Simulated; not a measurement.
# Zr/AlN/Mg: conductance against the thickness of the layer, part 4 of 7

Aim: the conductance of Zr/AlN/Mg junctions as the barrier thickens. The lower electrode is Zr hcp(0001), the upper one Mg hcp(0001); the barrier is AlN zinc blende(111) (whole bilayers). In the first transport cell, after relaxation, the nearest pair of electrode and barrier is Zr–N at 2.12 Å, along the normal, at the lower face and Mg–Al at 3.18 Å, at a slant, at the upper one. All share a net of side 3.23 Å, which strains the lower electrode by +0.0 %, the upper one by +1.2 % and the barrier by +3.8 %, against typed lattice constants near PBE's. The first steps treat the bulk electrodes alone.

PBE DFT, plane waves, PAW files (the session's first sound run).

So far, transmission at the Fermi level (a spin, zone mean): step 5 (transmission over a wide range of energy) 0.00133. Also channels of the lower lead: step 5 0.778.

## (6) Conductance, atomic planes in the barrier 4, gap between the electrodes 7.79 Å

Level of this step: PBE DFT, plane waves, PAW files; ballistic transmission by layer matching between semi-infinite leads.

System of this step: Zr/AlN/Mg. The cell holds 26 atoms: 11 Zr, 2 N, 2 Al and 11 Mg. Cell: a = 3.230 Å, b = 3.230 Å, c = 73.608 Å, α = 90.0°, β = 90.0°, γ = 120.0°. Regions: left electrode, 11 atoms (11 Zr); barrier, 4 atoms (2 N and 2 Al); right electrode, 11 atoms (11 Mg). Vacuum lies along c.

The conductance needs T(E) within ten thermal energies of the Fermi level, on steps under 1.5 kT, and a finer mesh (30×30), since the current can rest on few wavevectors.

The input, input.yaml:

```yaml
crystal:
  lattice:
    - [3.23, 0.0, 0.0]
    - [-1.615, 2.7972620542, 0.0]
    - [0.0, 0.0, 73.6082478103]
  atoms:
    - { symbol: Zr, position: [0.33333333, 0.66666667, 0.0950980387] }
    - { symbol: Zr, position: [0.0, 0.0, 0.1302734199] }
    - { symbol: Zr, position: [0.33333333, 0.66666667, 0.1654488011] }
    - { symbol: Zr, position: [0.0, 0.0, 0.2006241823] }
    - { symbol: Zr, position: [0.33333333, 0.66666667, 0.2357995636] }
    - { symbol: Zr, position: [0.0, 0.0, 0.2709749448] }
    - { symbol: Zr, position: [0.33333333, 0.66666667, 0.306150326] }
    - { symbol: Zr, position: [0.0, 0.0, 0.3413257072] }
    - { symbol: Zr, position: [0.33333333, 0.66666667, 0.3765010884] }
    - { symbol: Zr, position: [0.0, 0.0, 0.4116764696] }
    - { symbol: Zr, position: [0.33333333, 0.66666667, 0.4492523195] }
    - { symbol: "N", position: [0.33333333, 0.66666667, 0.4780371982] }
    - { symbol: Al, position: [0.66666667, 0.33333333, 0.485506613] }
    - { symbol: "N", position: [0.66666667, 0.33333333, 0.5115850381] }
    - { symbol: Al, position: [0.0, 0.0, 0.5200572904] }
    - { symbol: Mg, position: [0.33333333, 0.66666667, 0.5551281613] }
    - { symbol: Mg, position: [0.0, 0.0, 0.5903991192] }
    - { symbol: Mg, position: [0.33333333, 0.66666667, 0.6253438795] }
    - { symbol: Mg, position: [0.0, 0.0, 0.6602886397] }
    - { symbol: Mg, position: [0.33333333, 0.66666667, 0.6952333999] }
    - { symbol: Mg, position: [0.0, 0.0, 0.7301781601] }
    - { symbol: Mg, position: [0.33333333, 0.66666667, 0.7651229204] }
    - { symbol: Mg, position: [0.0, 0.0, 0.8000676806] }
    - { symbol: Mg, position: [0.33333333, 0.66666667, 0.8350124408] }
    - { symbol: Mg, position: [0.0, 0.0, 0.8699572011] }
    - { symbol: Mg, position: [0.33333333, 0.66666667, 0.9049019613] }
kpoints:
  mp_grid: { grid: [12, 12, 1] }
scf:
  occupations: { method: fermi_dirac, width: 0.1 }
  max_iter: 150
hamiltonian:
  xc: pbe
output:
  transmission:
    kmesh: [30, 30]
    e_range: [-0.26, 0.27]
    de: 0.0375
    leads: [[4, 6], [20, 22]]
```

Started as:

```sh
dft run input.yaml --threads 4 --pin off --max-ram 12288MiB --backend cpu --events-out ev --progress --plain --runs-dir out
```

Numbers of over 12 decimals in the logs are rounded to 6 here.

What it wrote:

```text
[...]
Crystal: 26 atoms, lattice volume = 665.062 Å³
Basis set: ecut = 420 eV, 13267 PW (Γ)
Bands: 155, of which v1, the nominal top of the filled ones, is band 129 counted from 1 (128 counted from 0)
Symmetry: 6 space group operations
[...]
k-points: 19 of 144 (time reversal used)
[...]
SCF iter   1: F=—  HF=-69030.502884 eV  |F-HF|=—  |Δ(HF+E_count)|=         —  Δρ=6.74e-3  dr2=1.87e2  ethr=1.77e-3  ⟨swp⟩=14.4  Hψ=16258  notcnv=0
[...]
SCF iter   8: F=-69030.218066 eV  HF=-69030.218066 eV  |F-HF|=4.15e-8  |Δ(HF+E_count)|=   5.39e-8  Δρ=1.49e-6  dr2=6.26e-8  ethr=3.88e-11  ⟨swp⟩=12.4  Hψ=8899  notcnv=0
SCF 1 converged in 8 iterations: F = -69030.218066 eV  dr2 = 6.26e-8
[...]
transmission: 592 of 5824 steps passed
transmission: 1168 of 5824 steps passed
[...]
transmission: 5824 of 5824 steps passed
SCF converged after 8 iterations
Free energy (F): -69030.218066 eV
[...]
Internal energy: -69029.604258 eV  (E = F + TS)
E sigma→0 (E₀):  -69029.911162 eV
Entropy (-TS):   -0.613808 eV (-23.608 meV/atom)
Fermi energy:    7.504900 eV
[...]
--- Band table (eV; the first three rows and the last of 19) ---
  k-point 0: bands = [... 125 lower, 7.9485, 8.0742, 8.1097, 8.2508, 8.2508, 8.2563, 8.2563, 8.2706, ... 22 higher]
  k-point 1: bands = [... 125 lower, 7.7745, 7.9285, 7.9575, 7.9831, 8.0029, 8.0932, 8.1047, 8.1722, ... 22 higher]
  k-point 2: bands = [... 125 lower, 7.4022, 7.4501, 7.4637, 7.5990, 7.6563, 7.6913, 7.7205, 7.8553, ... 22 higher]
  k-point 18: bands = [... 125 lower, 7.2520, 7.2593, 7.3627, 7.4781, 7.4791, 7.5069, 7.5081, 7.5215, ... 22 higher]
--- Transmission ---
  basis      : 85 plane waves across, 64 finite elements along
  points     : 91, standing for a mesh of 30 x 30
  filling    : by the input's occupations and mesh, since the crystals that have channels conduct as metals do. If one of these is a semiconductor, that mesh has misplaced its level
[...]
filled         : 37.2 meV under the level at which it is neutral
    channels       : 6.711111e-1 a spin
    conductance    : 5.8786e14 S/m² at 300 K; may be off by some 0.1 % by where its bands' edges are placed, 8.0 % from the k-mesh, 10.2 % from the distance to neutral
    slowest decay  : 0.0056 /Å at (0.2333, 0.2000)
[...]
filled         : 34.6 meV under the level at which it is neutral
    channels       : 8.877778e-1 a spin
[...]
slowest decay  : 0.0010 /Å at (0.2000, 0.0667)
  junction   : crystal 0 to crystal 1, 19.35 to 50.59 Å
    transmission   : 1.147440e-2 a spin
    conductance    : 9.5599e12 S/m² at 300 K (6.9339e12 on every other point, 1.0036e13 on every other energy)
    error estimate : 5.0 % from the energy spacing and 6.9 % from band edges of the leads and from resonances (wavevectors taken as independent; lower de), 32.4 % from the k-mesh, 53.2 % from the steps of its leads' Hamiltonians or their offsets (lay more layers), 10.0 % from the distance to neutral
    resistance     : 1.0310e-1 Ω µm² beyond half of each lead's own
```

Wall time 6 min (4 threads of Arm Neoverse V1, shared host); peak memory 3 GiB; 17 min of CPU time.

This step gave:

- free energy: -69030.2181 eV
- Fermi energy: 7.505 eV
- transmission at the Fermi level (a spin, zone mean): 0.01147
- channels of the lower lead: 0.6711
- channels of the upper lead: 0.8878
- ballistic conductance of the lower lead: 5.88e14 S/m²
- potential step in the upper lead: 6.2 meV
- ballistic conductance of the upper lead: 7.65e14 S/m²
- junction conductance: 9.56e12 S/m²
- error estimates by source, in the log's order: 5, 6.9, 32.4, 53.2, 10 %
- resistance-area product beyond the leads: 0.1031 Ω um²

One spin. The transmission, zone mean by energy, zero at the Fermi level:

```
energy (eV)  transmission, zone mean
     -0.260                   0.0161
     -0.223                   0.0156
     -0.185                   0.0135
     -0.147                   0.0122
     -0.110                   0.0110
     -0.072                  0.00982
     -0.035                  0.00927
      0.003                   0.0115
      0.040                   0.0117
      0.077                   0.0113
      0.115                   0.0171
      0.152                   0.0174
      0.190                   0.0211
      0.228                   0.0257
      0.265                   0.0277
```

One spin. Table of open channels, zone mean by energy, zero at the Fermi level:

```
energy (eV)  lower lead  upper lead
     -0.260       0.443       0.841
     -0.223       0.463       0.868
     -0.185        0.45       0.848
     -0.147       0.513       0.821
     -0.110       0.533       0.848
     -0.072         0.6       0.814
     -0.035       0.667       0.894
      0.003       0.671       0.888
      0.040        0.74       0.894
      0.077       0.847       0.901
      0.115       0.947       0.954
      0.152        1.07       0.954
      0.190        1.19        1.03
      0.228         1.3       0.983
      0.265        1.33       0.957
```

Transmission over k1 and k2. At 0.0025 eV from the Fermi level.

Ten even steps from '_' (0.000) to '@' (0.305), each cell a mean:
```
________________@@__________________________......__________
________________________________________..__________________
____________________________________________________________
____________________________________________________________
..__________________________________________....__________..
..@@________________________________________@@....________..
________________________....________________________________
____________________..::::::::....__________________________
____________________::::........::::________________________
____________________::::..______....::..____________________
____________________..::..________..::::____________________
______________________..::..________..::::__________________
________________________..::..........::::__________________
____________________________::::::::::::::__________________
________________________________........____________________
....________..__%%________________________________________%%
....__________..::________________________________________::
__..____________..__________________________________________
____________________________________________________________
____________________..______________________________________
____________....____________________________**______________
____________......________________________..==______________
```
Columns: k1 (b1) from -0.5 to 0.467; rows upwards: k2 (b2) from -0.5 to 0.467.

G = 9.6e12 S/m² (1/G = 0.105 Ω µm²). The largest error estimate is 53 %, from the leads' potential steps. In the worse lead the potential repeats within 68 meV, which the program flags as too much for a lead, so G carries that doubt. By hand, Landauer's formula with T at one energy: G = (e²/h) ΣT / A = 3.874e-5 S × 0.0229 / 9.035 Å² = 9.8e12 S/m², with T summed over both spins. The printed value averages T over the Fermi window and is 0.97 times this.

## (7) Conductance, 28 atoms

System of this step: Zr/AlN/Mg. The cell holds 28 atoms: 11 Zr, 3 N, 3 Al and 11 Mg. Its edges and angles: a = 3.230 Å, b = 3.230 Å, c = 76.118 Å, α = 90.0°, β = 90.0°, γ = 120.0°. Regions: left electrode, 11 atoms (11 Zr); barrier, 6 atoms (3 N and 3 Al); right electrode, 11 atoms (11 Mg). Vacuum lies along c.

Barrier layers are added or taken out in the middle, and the relaxed faces stay.

The input, input.yaml:

```yaml
crystal:
  lattice:
    - [3.23, 0.0, 0.0]
    - [-1.615, 2.7972620542, 0.0]
    - [0.0, 0.0, 76.1175101062]
  atoms:
    - { symbol: Zr, position: [0.33333333, 0.66666667, 0.0919630712] }
    - { symbol: Zr, position: [0.0, 0.0, 0.1259788735] }
    - { symbol: Zr, position: [0.33333333, 0.66666667, 0.1599946758] }
    - { symbol: Zr, position: [0.0, 0.0, 0.1940104781] }
    - { symbol: Zr, position: [0.33333333, 0.66666667, 0.2280262805] }
    - { symbol: Zr, position: [0.0, 0.0, 0.2620420828] }
    - { symbol: Zr, position: [0.33333333, 0.66666667, 0.2960578851] }
    - { symbol: Zr, position: [0.0, 0.0, 0.3300736874] }
    - { symbol: Zr, position: [0.33333333, 0.66666667, 0.3640894897] }
    - { symbol: Zr, position: [0.0, 0.0, 0.3981052921] }
    - { symbol: Zr, position: [0.33333333, 0.66666667, 0.4344424301] }
    - { symbol: "N", position: [0.33333333, 0.66666667, 0.4622783969] }
    - { symbol: Al, position: [0.66666667, 0.33333333, 0.4695015777] }
    - { symbol: "N", position: [0.66666667, 0.33333333, 0.4947203108] }
    - { symbol: Al, position: [0.0, 0.0, 0.5024611585] }
    - { symbol: "N", position: [0.0, 0.0, 0.527685949] }
    - { symbol: Al, position: [0.33333333, 0.66666667, 0.5358789081] }
    - { symbol: Mg, position: [0.66666667, 0.33333333, 0.5697936454] }
    - { symbol: Mg, position: [0.33333333, 0.66666667, 0.6039018737] }
    - { symbol: Mg, position: [0.66666667, 0.33333333, 0.6376946576] }
    - { symbol: Mg, position: [0.33333333, 0.66666667, 0.6714874415] }
    - { symbol: Mg, position: [0.66666667, 0.33333333, 0.7052802254] }
    - { symbol: Mg, position: [0.33333333, 0.66666667, 0.7390730093] }
    - { symbol: Mg, position: [0.66666667, 0.33333333, 0.7728657932] }
    - { symbol: Mg, position: [0.33333333, 0.66666667, 0.8066585771] }
    - { symbol: Mg, position: [0.66666667, 0.33333333, 0.840451361] }
    - { symbol: Mg, position: [0.33333333, 0.66666667, 0.8742441449] }
    - { symbol: Mg, position: [0.66666667, 0.33333333, 0.9080369288] }
kpoints:
  mp_grid: { grid: [12, 12, 1] }
scf:
  occupations: { method: fermi_dirac, width: 0.1 }
  max_iter: 150
hamiltonian:
  xc: pbe
output:
  transmission:
    kmesh: [30, 30]
    e_range: [-0.26, 0.27]
    de: 0.0375
    leads: [[4, 6], [22, 24]]
```

What it wrote:

```text
[...]
Crystal: 28 atoms, lattice volume = 687.734 Å³
Basis set: ecut = 420 eV, 13671 PW (Γ)
Bands: 161, of which v1, the nominal top of the filled ones, is band 133 counted from 1 (132 counted from 0)
Symmetry: 6 space group operations
[...]
k-points: 19 of 144 (time reversal used)
[...]
SCF iter   1: F=—  HF=-69954.652551 eV  |F-HF|=—  |Δ(HF+E_count)|=         —  Δρ=6.77e-3  dr2=2.20e2  ethr=1.77e-3  ⟨swp⟩=13.9  Hψ=17195  notcnv=0  defer=1
[...]
SCF iter   9: F=-69954.331066 eV  HF=-69954.331066 eV  |F-HF|=2.48e-8  |Δ(HF+E_count)|=   6.30e-8  Δρ=1.32e-6  dr2=5.43e-8  ethr=3.76e-11  ⟨swp⟩=11.5  Hψ=8418  notcnv=0
SCF 1 converged in 9 iterations: F = -69954.331066 eV  dr2 = 5.43e-8
[...]
transmission: 619 of 6097 steps passed
transmission: 1222 of 6097 steps passed
[...]
transmission: 6097 of 6097 steps passed
SCF converged after 9 iterations
Free energy (F): -69954.331066 eV
[...]
Internal energy: -69953.718140 eV  (E = F + TS)
E sigma→0 (E₀):  -69954.024603 eV
Entropy (-TS):   -0.612926 eV (-21.890 meV/atom)
Fermi energy:    7.539421 eV
[...]
--- Band table (eV; the first three rows and the last of 19) ---
  k-point 0: bands = [... 129 lower, 7.9828, 8.0993, 8.1409, 8.2852, 8.2852, 8.2907, 8.2907, 8.3049, ... 24 higher]
  k-point 1: bands = [... 129 lower, 7.8087, 7.9628, 7.9919, 8.0174, 8.0370, 8.1268, 8.1390, 8.2071, ... 24 higher]
  k-point 2: bands = [... 129 lower, 7.4367, 7.4846, 7.4980, 7.6328, 7.6915, 7.7312, 7.7421, 7.8891, ... 24 higher]
  k-point 18: bands = [... 129 lower, 7.2861, 7.3040, 7.3951, 7.5104, 7.5155, 7.5418, 7.5444, 7.5560, ... 24 higher]
--- Transmission ---
  basis      : 85 plane waves across, 67 finite elements along
  points     : 91, standing for a mesh of 30 x 30
[...]
filled         : 37.2 meV under the level at which it is neutral
    channels       : 6.711111e-1 a spin
[...]
slowest decay  : 0.0052 /Å at (0.2333, 0.2000)
[...]
filled         : 34.7 meV under the level at which it is neutral
    channels       : 8.877778e-1 a spin
[...]
slowest decay  : 0.0013 /Å at (0.2000, 0.0667)
  junction   : crystal 0 to crystal 1, 19.35 to 53.10 Å
    transmission   : 3.346408e-3 a spin
[...]
resistance     : 4.3291e-1 Ω µm² beyond half of each lead's own
```

Run time: 6.6 min. Hardware: 4 threads; peak memory 3.1 GiB; 19 min of CPU time.

Numbers from this step:

```
free energy                                         : -69954.3311 eV
Fermi energy                                        : 7.539 eV
transmission at the Fermi level (a spin, zone mean) : 0.003346
potential step in the upper lead                    : 6.6 meV
junction conductance                                : 2.30e12 S/m²
error estimates by source, in the log's order       : 3, 21.3, 55.4, 66.6, 11.1 %
resistance-area product beyond the leads            : 0.4329 Ω um²
```

One spin. Transmission, zone mean against energy, zero at the Fermi level:

| energy (eV) | transmission, zone mean |
| --- | --- |
| -0.260 | 0.00251 |
| -0.223 | 0.00251 |
| -0.185 | 0.00206 |
| -0.147 | 0.00189 |
| -0.110 | 0.00180 |
| -0.072 | 0.00174 |
| -0.035 | 0.00186 |
| 0.003 | 0.00335 |
| 0.040 | 0.00267 |
| 0.077 | 0.00256 |
| 0.115 | 0.00421 |
| 0.152 | 0.00409 |
| 0.190 | 0.00516 |
| 0.228 | 0.00905 |
| 0.265 | 0.00636 |

One spin. Table of open channels, zone mean by energy, zero at the Fermi level:

(Unchanged from step 6.)

Transmission over k1 and k2. At 0.0025 eV from the Fermi level.

Ten even steps from '_' (0.000) to '@' (0.179), each cell a mean:
```
________________@@__________________________________________
____________________________________________________________
____________________________________________________________
____________________________________________________________
____________________________________________________________
__@@________________________________________@@______________
____________________________________________________________
____________________________________________________________
____________________________________________________________
____________________________________________________________
____________________________________________________________
____________________________________________________________
____________________________________________________________
____________________________________________________________
____________________________________________________________
________________%%________________________________________%%
________________..________________________________________::
____________________________________________________________
____________________________________________________________
____________________________________________________________
____________________________________________**______________
____________________________________________--______________
```
Columns: k1 (b1) from -0.5 to 0.467; rows upwards: k2 (b2) from -0.5 to 0.467.

G = 2.3e12 S/m² (1/G = 0.434 Ω µm²), 0.24 times the step before of this kind. The largest error estimate is 67 %, from the leads' potential steps. In the worse lead the potential repeats within 68 meV, which the program flags as too much for a lead, so G carries that doubt.

[end of part 4 of 7]

[Logs are printed without paths, hosts, clocks, repeated set-up lines and the standing remarks that a program may print on its own settings, such as how far it seeks lower states.]

[Hosts, paths, dates, database ids (printed as entryN), source tags and the programs' standing remarks are cut or masked in the printed files.]
